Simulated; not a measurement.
## Is this B structure a true minimum?

The cell was found from a structure generator's guess, not taken from experiment.

Computed with DFT PBE, scalar-relativistic, plane waves, PAW. Cutoff 420 eV; k points 24×24×28 on the computed 2-atom cell (Γ-centred); Gaussian smearing, width 0.10 eV; no spin polarisation.

The cell below (2 atoms, space group P6/mmm (No. 191)) is relaxed within its symmetry.

```cif
data_structure
_symmetry_space_group_name_H-M 'P 1'
_symmetry_Int_Tables_number 1
_cell_length_a 3.0111
_cell_length_b 3.0111
_cell_length_c 1.9357
_cell_angle_alpha 90.000
_cell_angle_beta 90.000
_cell_angle_gamma 120.000
_cell_volume 15.20
loop_
_atom_site_label
_atom_site_type_symbol
_atom_site_fract_x
_atom_site_fract_y
_atom_site_fract_z
_atom_site_occupancy
B1 B 0.33333 0.66667 0.50000 1
B2 B 0.66667 0.33333 0.50000 1
```

For the test a repeat of it with 8 atoms (edges 1.94, 6.02, 6.02 Å) was strained at random (σ = 1.5 % a component), the atoms were moved at random (σ = 0.10 Å), and all was relaxed again on a coarse 10×6×6 mesh (in the run’s order of axes) with 0.20 eV smearing, with no symmetry imposed.

Question: Does it come back?

Answer: It doesn't return. The energy falls by 395 meV/atom on that mesh, the volume changes by -12.2 %, and the end has space group Cmce (No. 64) at a loose tolerance. Relaxed again on a 26×26×10 mesh with 0.10 eV smearing, the new structure lies 399 meV/atom below the first (mesh in the axes of the run's cell; the cell below is made exact in the group named). Space group Cmce (No. 64), orthorhombic, a = 1.859 Å, b = 5.880 Å, c = 4.879 Å. B is surrounded by 1 B at 1.73 Å and 6 B at 1.86–1.88 Å.

```cif
data_structure
_symmetry_space_group_name_H-M 'Cmce'
_symmetry_Int_Tables_number 64
_cell_length_a 1.8590
_cell_length_b 5.8799
_cell_length_c 4.8791
_cell_angle_alpha 90.000
_cell_angle_beta 90.000
_cell_angle_gamma 90.000
_cell_volume 53.33
loop_
_atom_site_label
_atom_site_type_symbol
_atom_site_symmetry_multiplicity
_atom_site_Wyckoff_symbol
_atom_site_fract_x
_atom_site_fract_y
_atom_site_fract_z
_atom_site_occupancy
B1 B 8 f 0.00000 0.37069 0.58357 1
```

Wall times, where recorded: PBE single point (8 atoms), 2.1 s; PBE cell relaxation (3 runs, 2 to 8 atoms), 42 s to 3.9 min each. They ran on one thread of Arm Neoverse V2. Launch command: `dft run input.yaml --threads 1 --pin off --max-ram 2560MiB --backend cpu --events-out ev --progress --plain --runs-dir out`. The times give a sense of scale, and aren't a controlled comparison. The hosts were shared, and the program was a development build.
